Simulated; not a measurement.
# The 3-layer graphene (AB) under a gate

Wanted: Fermi level and gate voltage of the 3-layer graphene (AB) as it is charged.

Program: an electronic-structure code. Level of theory: plane-wave DFT, PBE-D3(BJ), built-in PAW, in the first sound run; inputs show where later runs differ. Results are calculated unless marked as measured.

Most raw output is cut from this account.

### Step 1. Starting point

The cell holds 6 atoms: 6 C. Cell: a = 2.467 Å, b = 2.467 Å, c = 44.400 Å, α = 90.0°, β = 90.0°, γ = 120.0°. Regions: layer 1: graphene, 2 atoms (2 C); layer 2: graphene, 2 atoms (2 C); layer 3: graphene, 2 atoms (2 C). Vacuum lies along c.

### Step 2. Relaxing the slab

The starting cell is a guess, so the in-plane lattice and the atoms are relaxed first, with the slab cut off from its images along the normal.

input.yaml

```yaml
crystal:
  lattice:
    - [2.467, 0.0, 0.0]
    - [-1.2335, 2.1364846711, 0.0]
    - [0.0, 0.0, 44.4000000018]
  atoms:
    - { symbol: C, position: [0.6666666667, 0.3333333333, 0.4245495495] }
    - { symbol: C, position: [0.3333333333, 0.6666666667, 0.4245495495] }
    - { symbol: C, position: [0.0, 0.0, 0.5] }
    - { symbol: C, position: [0.6666666667, 0.3333333333, 0.5] }
    - { symbol: C, position: [0.6666666667, 0.3333333333, 0.5754504505] }
    - { symbol: C, position: [0.3333333333, 0.6666666667, 0.5754504505] }
  periodic: [true, true, false]
kpoints:
  mp_grid: { grid: [18, 18, 1] }
hamiltonian:
  xc: pbe
  dispersion: d3bj
scf:
  occupations: { method: fermi_dirac, width: 0.05 }
  convergence: { dr2_threshold: 1.0e-09 }
relax:
  f_tol: 0.004
  max_steps: 90
  cell: {}
output:
  write_potential: true
  write_density: true
  volumetric_format: npy
```

Command:

```
> dft run input.yaml --threads 4 --pin off --max-ram 12288MiB --backend cpu --events-out ev --progress --plain --runs-dir out
```

The job ended after 22 s (4 threads of Intel Xeon 6975P-C (Granite Rapids), shared host; peak memory 0.63 GiB; 82 s of CPU time).

The steps of the relaxation:

```tsv
step	energy less that of the first step (eV)	largest force component (eV/Å)	volume (Å³)
1	0.0000	0.0146	234.02
2	-0.0007	0.0076	233.78
3	-0.0010	0.0006	233.70
4*	-0.0009	0.0006	233.70
5	-0.0009	0.0001	233.68
6*	-0.0008	0.0001	233.68
```

Relaxation steps marked * repeat the geometry before them on a plane-wave basis chosen anew for their cell, so energy and pressure can jump there.

Forces are held to the 12 operations that the run works with; a distortion that breaks them can't arise in this run.

```tsv
cell as run	before	after	change
a (Å)	2.467	2.465	-0.1 %
b (Å)	2.467	2.465	-0.1 %
```

The atoms that moved most (Å, along periodic axes as changes of fractional coordinates times the final cell, across vacuum about the mean position):

```tsv
atom	dx	dy	dz	length
C6	0.000	0.000	0.041	0.041
C2	0.000	0.000	-0.041	0.041
C5	0.000	0.000	0.041	0.041
C1	0.000	0.000	-0.041	0.041
```

The relaxed structure:

```xyz
6
Lattice="2.4652 0.0000 0.0000 -1.2326 2.1349 0.0000 0.0000 0.0000 44.4000" Properties=species:S:1:pos:R:3
C     1.2326    0.7116   18.8091
C     0.0000    1.4233   18.8087
C     0.0000    0.0000   22.2000
C     1.2326    0.7116   22.2000
C     1.2326    0.7116   25.5909
C     0.0000    1.4233   25.5913
```

This step gave:

```
energy at zero smearing : -1506.3873 eV
```

The lattice constant a goes from 2.467 to 2.465 Å.

### Step 3. Gated layer, added electrons 0, start network

The slab is cut off from its images along the normal. A charged sheet stands for each gate, the layer takes the opposite charge, and a barrier ahead of the sheet keeps electrons from leaking to it. The uncharged case sets the zero; a dense mesh is needed because few carriers fill a small part of the zone.

The cell differs from the one that the last finished run ended in (c 44.400 → 43.483 Å).

input.yaml

```yaml
crystal:
  lattice:
    - [2.4652039198, 0.0, 0.0]
    - [-1.2326019599, 2.13492922, 0.0]
    - [0.0, 0.0, 43.4825957937]
  atoms:
    - { symbol: C, position: [0.6666666667, 0.3333333333, 0.4220174989] }
    - { symbol: C, position: [0.3333333333, 0.6666666667, 0.4220079244] }
    - { symbol: C, position: [0.0, 0.0, 0.5] }
    - { symbol: C, position: [0.6666666667, 0.3333333333, 0.5] }
    - { symbol: C, position: [0.6666666667, 0.3333333333, 0.5779825011] }
    - { symbol: C, position: [0.3333333333, 0.6666666667, 0.5779920756] }
  periodic: [true, true, false]
  symmetry: { detect: true }
kpoints:
  mp_grid: { grid: [114, 114, 1] }
  band_path:
    path: [[0, 0, 0], [0.5, 0, 0], [0.33333333, 0.33333333, 0], [0, 0, 0]]
    npoints: 16
hamiltonian:
  xc: pbe
  dispersion: d3bj
scf:
  occupations: { method: fermi_dirac, width: 0.02585 }
  convergence: { dr2_threshold: 1.0e-10 }
output:
  forces: true
  eigenvalues: true
  dos: { projected: true, e_range: [-3, 3], de: 0.01 }
  write_potential: true
  write_density: true
  volumetric_format: npy
  elf: true
external_charges:
  - { charge: 0, barrier: 10, axis: 3, height: 28.133, sigma: 0.25 }
```

Run time: 2.8 min. Hardware: 4 threads; peak memory 3.9 GiB.

Numbers from this step:

* potential beyond the upper barrier and gate, less the barrier, from the Fermi level: 4.244 eV

Running mean over a fixed 2.8 Å (it still follows the layers) of the planar mean; beyond a gate it holds the 10 eV model barrier. Table of electron's electrostatic potential energy less the Fermi level by z:

z (Å), electron's electrostatic potential energy less the Fermi level (eV) and a bar from the least value:
```
        4        4.3 ################
        6        4.3 ################
        8        4.3 ################
       10        4.3 ################
       12        4.3 ################
       14        4.3 ################
       16        4.0 ################
       18       -7.5 
       20       -1.0 #########
       22       -7.6 
       24       -4.8 ####
       26       -6.4 ##
       28        8.7 ######################
       30       14.2 ##############################
       32       14.2 ##############################
       34       14.2 ##############################
       36       14.2 ##############################
       38       14.2 ##############################
```

The density of states has structure finer than the step of the table below, so its rows give means over 0.2 eV, whole bins alone (the curve runs from -3 to 1.99 eV). Peaks (eV: height): -2.35: 1.62, -2.16: 1.83, 1.51: 1.90, 1.68: 2.04.

Table of density of states by energy, zero at the Fermi level; means over each step:

```tsv
energy (eV)	density of states (states/eV a cell)
-2.8	1.17
-2.6	1.34
-2.4	1.38
-2.2	1.41
-2.0	1.06
-1.8	0.822
-1.6	0.671
-1.4	0.553
-1.2	0.453
-1.0	0.367
-0.8	0.288
-0.6	0.215
-0.4	0.134
-0.2	0.0794
0.0	0.0332
0.2	0.0639
0.4	0.115
0.6	0.212
0.8	0.303
1.0	0.415
1.2	0.573
1.4	0.923
1.6	1.59
1.8	1.35
```

Projected DOS per atom over height of the atomic layer and energy from the Fermi level. Layers: C2 C2 C2 from below.

Ten even steps from '_' (0.006 states/eV) to '@' (0.255 states/eV), each cell a mean:
```
%%%%%%
@@%%@@
**##**
------
::::::
......
______
______
______
______
______
......
......
::::::
------
------
==++==
******
@@@@@@
@@##@@
%%%%%%
######
```
Columns: height of the atomic layer (Å) from 18.4 to 25.1; rows upwards: energy from the Fermi level (eV) from -2.98 to 1.97.

The electronic bands at the labelled points (eV, zero at the Fermi level):

```tsv
point	band 9	band 10	band 11	band 12	band 13	band 14	band 15	band 16
Γ	-3.02	-3.02	-3.02	-3.02	3.57	4.46	4.63	5.34
halfway	-5.25	-5.06	-5.04	-5.03	5.55	6.38	6.62	7.03
M	-6.40	-2.63	-2.35	-2.16	1.51	1.68	1.98	7.27
halfway	-8.20	-2.03	-1.76	-1.57	1.39	1.46	1.62	9.75
K	-10.55	-0.43	-0.02	0.00	0.00	0.01	0.46	10.39
halfway	-6.39	-5.90	-5.33	-4.71	6.21	6.22	6.38	6.53
Γ	-3.02	-3.02	-3.02	-3.02	3.57	4.46	4.63	5.34
```

ELF in the ca plane at fractional y = 0.333, with atoms of C within 0.2 Å of it. It is the smooth field of the valence electrons, not physical close to the nuclei.

Ten even steps from '0' (0.00) to '9' (0.78), each cell a mean:
```
00000001368999730048999840037999852000000000
00000001368547740158646850047745863100000000
00000001477216740157414750047513764100000000
00000001368768730158767850047867863100000000
00000000258999730048999740037999852000000000
00000000146887520036888620025788641000000000
00000000135676410025676520024676531000000000
00000000247898520036898630025898741000000000
```
Columns run along c (16.0 Å, from fractional 0.33 to 0.69 of the cell), rows up along a (2.5 Å). Atoms in or near the plane, at fractional coordinates: C at (0.42, 0.67), C at (0.50, 0.67), C at (0.58, 0.67).

Electrostatic potential energy in the ca plane at fractional y = 0.333, with atoms of C within 0.2 Å of it. With pseudopotentials it is smooth inside the atoms' cores, unlike the true potential.

Values in eV, 5 rows by 16 columns, each cell a mean:
```
  0   0   0  -6 -34  -4  -2 -29 -14  -1 -15 -27  -1   0   8  10
  0   0   0 -11 -56  -7  -2 -46 -24  -1 -26 -44  -2   0   8  10
  0   0   0  -6 -32  -4  -2 -27 -13  -1 -14 -26  -1   0   8  10
  0   0   0  -3 -13  -2  -1 -11  -6  -1  -6 -11  -1   0   8  10
  0   0   0  -3 -12  -2  -1 -11  -6  -1  -6 -10  -1   0   8  10
```
Columns run along c (16.0 Å, from fractional 0.33 to 0.69 of the cell; values clipped at the 3rd and 97th percentile), rows up along a (2.5 Å). Atoms in or near the plane, at fractional coordinates: C at (0.42, 0.67), C at (0.50, 0.67), C at (0.58, 0.67).

Valence density in the ca plane at fractional y = 0.333, with atoms of C within 0.2 Å of it. It is the smooth field of the valence electrons, not physical close to the nuclei.

Ten even steps from '0' (0.0 e/Å³) to '9' (1.8 e/Å³), each cell a mean:
```
00000000013684100002685200001586200000000000
00000000014896200003797300002698310000000000
00000000014896200003797300002698410000000000
00000000013895200003796200002698310000000000
00000000012674100002575200001476200000000000
00000000002453100001353100001354200000000000
00000000002342100001343100001343100000000000
00000000002453100001453100001354200000000000
```
Columns run along c (16.0 Å, from fractional 0.33 to 0.69 of the cell), rows up along a (2.5 Å). Atoms in or near the plane, at fractional coordinates: C at (0.42, 0.67), C at (0.50, 0.67), C at (0.58, 0.67).

There is no gap.

### Step 4. Gated layer, added electrons 1×10¹³ per cm²

Edit input.yaml of step 3 so:

```diff
@@ -14,2 +14,3 @@
   symmetry: { detect: true }
+total_charge: -0.005263
 kpoints:
@@ -28,3 +29,2 @@
   eigenvalues: true
-  dos: { projected: true, e_range: [-3, 3], de: 0.01 }
   write_potential: true
@@ -32,4 +32,4 @@
   volumetric_format: npy
-  elf: true
 external_charges:
   - { charge: 0, barrier: 10, axis: 3, height: 28.133, sigma: 0.25 }
+  - { charge: 0.005263, axis: 3, height: 29.633, sigma: 0.42 }
```

Run time: 3.7 min. Hardware: 4 threads; peak memory 4 GiB; 14 min of CPU time.

This step gave:

```yaml
energy_at_zero_smearing: -1506.4077 eV
potential_beyond_the_upper_barrier_and_gate_less_the_barrier_from_the_fermi_level: 3.413 eV
```

Electronic bands along the path, in eV, zero at the Fermi level:

```tsv
point	band 9	band 10	band 11	band 12	band 13	band 14	band 15	band 16
Γ	-3.14	-3.14	-3.10	-3.10	3.49	4.25	4.49	5.24
halfway	-5.38	-5.25	-5.15	-5.12	5.46	6.14	6.52	6.89
M	-6.49	-2.76	-2.50	-2.28	1.37	1.54	1.86	7.12
halfway	-8.29	-2.16	-1.90	-1.68	1.23	1.33	1.50	9.61
K	-10.63	-0.57	-0.20	-0.14	-0.13	-0.07	0.34	10.23
halfway	-6.48	-6.03	-5.47	-4.84	6.07	6.12	6.24	6.42
Γ	-3.14	-3.14	-3.10	-3.10	3.49	4.25	4.49	5.24
```

Against the uncharged case this takes +0.83 V.

### Step 5. Gated layer, added electrons 2×10¹³ per cm²

Edit input.yaml of step 4 so:

```diff
@@ -14,3 +14,3 @@
   symmetry: { detect: true }
-total_charge: -0.005263
+total_charge: -0.010526
 kpoints:
@@ -34,2 +34,2 @@
   - { charge: 0, barrier: 10, axis: 3, height: 28.133, sigma: 0.25 }
-  - { charge: 0.005263, axis: 3, height: 29.633, sigma: 0.42 }
+  - { charge: 0.010526, axis: 3, height: 29.633, sigma: 0.42 }
```

Run time: 3.1 min. Hardware: 4 threads; peak memory 4 GiB.

The electronic bands at the labelled points (eV, zero at the Fermi level):

```tsv
point	band 9	band 10	band 11	band 12	band 13	band 14	band 15	band 16
Γ	-3.19	-3.19	-3.14	-3.14	3.44	4.06	4.43	5.19
halfway	-5.45	-5.37	-5.21	-5.15	5.42	5.95	6.47	6.79
M	-6.52	-2.85	-2.58	-2.33	1.27	1.47	1.80	7.02
halfway	-8.33	-2.25	-1.98	-1.74	1.11	1.28	1.45	9.51
K	-10.67	-0.65	-0.34	-0.22	-0.19	-0.11	0.27	10.13
halfway	-6.52	-6.11	-5.56	-4.90	5.97	6.07	6.17	6.36
Γ	-3.19	-3.19	-3.14	-3.14	3.44	4.06	4.43	5.19
```

Against the uncharged case this takes +1.58 V.

### Step 6. Gated layer, added electrons 4×10¹³ per cm²

Edit input.yaml of step 5 so:

```diff
@@ -14,3 +14,3 @@
   symmetry: { detect: true }
-total_charge: -0.010526
+total_charge: -0.021052
 kpoints:
@@ -34,2 +34,2 @@
   - { charge: 0, barrier: 10, axis: 3, height: 28.133, sigma: 0.25 }
-  - { charge: 0.010526, axis: 3, height: 29.633, sigma: 0.42 }
+  - { charge: 0.021052, axis: 3, height: 29.633, sigma: 0.42 }
```

Wall time 3.2 min (4 threads); peak memory 4 GiB.

Electronic bands along the path, in eV, zero at the Fermi level:

```tsv
point	band 9	band 10	band 11	band 12	band 13	band 14	band 15	band 16
Γ	-3.26	-3.26	-3.18	-3.18	3.37	3.70	4.38	5.11
halfway	-5.54	-5.52	-5.28	-5.19	5.33	5.63	6.42	6.64
M	-6.56	-2.99	-2.67	-2.39	1.12	1.40	1.73	6.86
halfway	-8.37	-2.39	-2.08	-1.80	0.94	1.21	1.39	9.37
K	-10.71	-0.77	-0.52	-0.32	-0.26	-0.15	0.20	9.95
halfway	-6.56	-6.23	-5.66	-4.98	5.82	5.98	6.09	6.27
Γ	-3.26	-3.26	-3.18	-3.18	3.37	3.70	4.38	5.11
```

Against the uncharged case this takes +2.99 V.

### Step 7. Gated layer, added electrons 7×10¹³ per cm²

Edit input.yaml of step 6 so:

```diff
@@ -14,3 +14,3 @@
   symmetry: { detect: true }
-total_charge: -0.021052
+total_charge: -0.036841
 kpoints:
@@ -34,2 +34,2 @@
   - { charge: 0, barrier: 10, axis: 3, height: 28.133, sigma: 0.25 }
-  - { charge: 0.021052, axis: 3, height: 29.633, sigma: 0.42 }
+  - { charge: 0.036841, axis: 3, height: 29.633, sigma: 0.42 }
```

It took 3 min on 4 threads; peak memory 3.9 GiB.

Electronic bands along the path, in eV, zero at the Fermi level:

```tsv
point	band 9	band 10	band 11	band 12	band 13	band 14	band 15	band 16
Γ	-3.33	-3.33	-3.21	-3.21	3.00	3.43	4.34	5.03
halfway	-5.71	-5.60	-5.35	-5.23	4.93	5.41	6.37	6.49
M	-6.60	-3.16	-2.76	-2.44	0.93	1.33	1.67	6.69
halfway	-8.41	-2.56	-2.16	-1.85	0.75	1.15	1.34	9.20
K	-10.74	-0.91	-0.71	-0.42	-0.33	-0.19	0.13	9.70
halfway	-6.59	-6.36	-5.77	-5.05	5.58	5.65	6.01	6.08
Γ	-3.33	-3.33	-3.21	-3.21	3.00	3.43	4.34	5.03
```

Against the uncharged case this takes +5.02 V.

### Step 8. Gated layer, added electrons 11×10¹³ per cm²

Edit input.yaml of step 7 so:

```diff
@@ -14,3 +14,3 @@
   symmetry: { detect: true }
-total_charge: -0.036841
+total_charge: -0.057893
 kpoints:
@@ -34,2 +34,2 @@
   - { charge: 0, barrier: 10, axis: 3, height: 28.133, sigma: 0.25 }
-  - { charge: 0.036841, axis: 3, height: 29.633, sigma: 0.42 }
+  - { charge: 0.057893, axis: 3, height: 29.633, sigma: 0.42 }
```

Run time: 3.1 min. Hardware: 4 threads; peak memory 4 GiB.

Against the uncharged case this takes +7.61 V.

### Step 9. Gated layer, added electrons -2×10¹³ per cm²

Edit input.yaml of step 8 so:

```diff
@@ -14,3 +14,3 @@
   symmetry: { detect: true }
-total_charge: -0.057893
+total_charge: 0.010526
 kpoints:
@@ -29,2 +29,3 @@
   eigenvalues: true
+  dos: { projected: true, e_range: [-3, 3], de: 0.01 }
   write_potential: true
@@ -32,4 +33,5 @@
   volumetric_format: npy
+  elf: true
 external_charges:
   - { charge: 0, barrier: 10, axis: 3, height: 28.133, sigma: 0.25 }
-  - { charge: 0.057893, axis: 3, height: 29.633, sigma: 0.42 }
+  - { charge: -0.010526, axis: 3, height: 29.633, sigma: 0.42 }
```

Run time: 3.1 min. Hardware: 4 threads; peak memory 3.9 GiB; 12 min of CPU time.

The density of states has structure finer than the step of the table below, so its rows give means over 0.1 eV, whole bins alone (the curve runs from -3 to 1.99 eV). Peaks (eV: height): -2.17: 1.64, -1.95: 1.73, 1.66: 2.24, 1.89: 1.70.

The density of states by energy, zero at the Fermi level; means over each step:

energy (eV), density of states (states/eV a cell) and a bar:
```
     -2.9       1.41 ############################
     -2.8       1.30 #########################
     -2.7       1.19 #######################
     -2.6       1.19 #######################
     -2.5       1.35 ###########################
     -2.4       1.29 #########################
     -2.3       1.27 #########################
     -2.2       1.43 ############################
     -2.1       1.32 ##########################
     -2.0       1.36 ###########################
     -1.9       1.32 ##########################
     -1.8       1.04 ####################
     -1.7       0.91 ##################
     -1.6       0.81 ################
     -1.5       0.73 ##############
     -1.4       0.66 #############
     -1.3       0.60 ############
     -1.2       0.54 ##########
     -1.1       0.49 #########
     -1.0       0.45 ########
     -0.9       0.40 ########
     -0.8       0.36 #######
     -0.7       0.32 ######
     -0.6       0.28 #####
     -0.5       0.24 ####
     -0.4       0.21 ####
     -0.3       0.16 ###
     -0.2       0.13 ##
     -0.1       0.10 ##
      0.0       0.08 #
      0.1       0.06 #
      0.2       0.02 
      0.3       0.04 
      0.4       0.07 #
      0.5       0.10 #
      0.6       0.12 ##
      0.7       0.18 ###
      0.8       0.22 ####
      0.9       0.27 #####
      1.0       0.31 ######
      1.1       0.37 #######
      1.2       0.43 ########
      1.3       0.51 ##########
      1.4       0.60 ############
      1.5       0.75 ##############
      1.6       1.09 #####################
      1.7       1.52 ##############################
      1.8       1.30 ##########################
      1.9       1.52 ##############################
```

Against the uncharged case this takes -1.56 V.

### Step 10. Gated layer, added electrons -6×10¹³ per cm²

Edit input.yaml of step 9 so:

```diff
@@ -14,3 +14,3 @@
   symmetry: { detect: true }
-total_charge: 0.010526
+total_charge: 0.031578
 kpoints:
@@ -36,2 +36,2 @@
   - { charge: 0, barrier: 10, axis: 3, height: 28.133, sigma: 0.25 }
-  - { charge: -0.010526, axis: 3, height: 29.633, sigma: 0.42 }
+  - { charge: -0.031578, axis: 3, height: 29.633, sigma: 0.42 }
```

It took 3.3 min on 4 threads; peak memory 3.9 GiB.

(Continued in part 2 of 2.)

[Logs are printed without paths, hosts, clocks, repeated set-up lines and the standing remarks that a program may print on its own settings, such as how far it seeks lower states.]

[Hosts, paths, dates, database ids (printed as entryN), source tags and the programs' standing remarks are cut or masked in the printed files.]

[Maps of the electrostatic potential energy from the program leave out the sawtooth potential of an applied field or a dipole correction, so their vacuum need not be flat; planar profiles and work functions include it.]

[The density of states shown here was stored with 400 of the rows of the run's finer table, so its peaks can read low, often by over a quarter, or be missed, and its means over a window can be off by a tenth or more.]
